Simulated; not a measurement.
rocksalt-structured RuSb

Level of theory: DFT, PBE, scalar-relativistic, no spin polarisation; plane waves to 420 eV with PAW datasets, 12×12×12 k-mesh, Gaussian smearing of 0.05 eV. The datasets are the program's generated set soft_2.

```
Ru Sb
1.0
     0.00000    2.69232    2.69232
     2.69232    0.00000    2.69232
     2.69232    2.69232    0.00000
Ru Sb
1 1
Direct
  0.50000 0.50000 0.50000
  0.00000 0.00000 0.00000
```

The start was a prototype's sites filled with these elements. The Crystallography Open Database lists the compound in space group Pnma, so this is a trial structure.

The run above is the reference. The same cell was run again with other input settings; several of them aren't fit for production, so the rows show the settings' effect and aren't properties of the material.

| keys changed | outcome | ΔE (meV/atom) | P (GPa) | gap on the mesh (eV) | cell moment (μB) | largest force component (eV/Å) | SCF iterations | rough core-seconds | new warnings |
| --- | --- | --- | --- | --- | --- | --- | --- | --- | --- |
| none (reference) | converged | 0.0 | 0.1 | metal | – | 0.000 | – | – | – |
| hamiltonian.hubbard: {"sites": [{"species": "Ru", "l": "d", "u_eff": 3.0}], "double_counting": "fll"}; scf.convergence.dr2_threshold: 1e-06 | converged | – | -1.4 | metal | – | 0.000 | 7 | 7 | filled band counts differ across k points; force scf threshold loose; stress scf threshold loose |
| hamiltonian.hubbard: {"sites": [{"species": "Ru", "l": "d", "u_eff": 2.0}], "double_counting": "amf"} | converged | – | 0.7 | metal | – | 0.000 | 7 | 5 | filled band counts differ across k points |
| hamiltonian.dispersion: "d4"; basis.ecutrho_ratio: 4 → 6 | converged | – | -4.1 | metal | – | 0.000 | 6 | 3 | – |
| scf.occupations.width: 0.05 → null; scf.occupations.method: "gaussian" → "tetrahedron"; basis.xc_grid: 3 | converged | -1.4 | 0.0 | metal | – | 0.000 | 6 | 4 | band table not solved further; tetrahedron derivatives may miss energy slope |
| scf.occupations.method: "gaussian" → "cold"; scf.occupations.width: 0.05 → 0.005 | converged | 0.1 | 0.1 | metal | – | 0.000 | 5 | 3 | – |
| scf.mixing.preconditioner: "local_kerker" | converged | 0.0 | 0.1 | metal | – | 0.000 | 6 | 3 | – |

These changes also left energy (to 0.1 meV/atom), pressure, gap, moment and forces as in the reference: scf.eigensolver.kind: "davidson".

ΔE is the energy with the smearing extrapolated to zero. It is left out where the change alters the Hamiltonian or the spin treatment. The varied runs start from atomic densities (corrected by the program's trained start where that serves), with the default search for lower states unless a row changes it.

(1) What happens with these changes: scf.occupations.method: "gaussian" → "cold"; scf.occupations.width: 0.05 → 0.025; hamiltonian.hubbard: {"sites": [{"species": "Ru", "l": "d", "u_eff": 8.0}], "double_counting": "amf"}?

Answer:

(1) outcome converged, P (GPa) 18.0, gap on the mesh (eV) metal, largest force component (eV/Å) 0.000, SCF iterations 9, rough core-seconds 7, new warnings filled band counts differ across k points.

Changing scf.mixing.preconditioner only steers the path to self-consistency, so the energy stays within 0.5 meV/atom.

Changing scf.eigensolver.kind only steers the path to self-consistency, so the energy stays within 0.5 meV/atom.

The pair part of a dispersion correction pulls inward (a three-body part mostly pushes out), and in metals and ionic crystals with large ions it often overbinds.

Of the reference: No spin–orbit coupling, a notable omission for heavy elements. The cell is a metal with an odd number of electrons, and spin polarisation wasn't tried.

Hardware used for the timed runs behind this: 2 threads of Arm Neoverse V1. The hosts were shared, and the program was a development build.
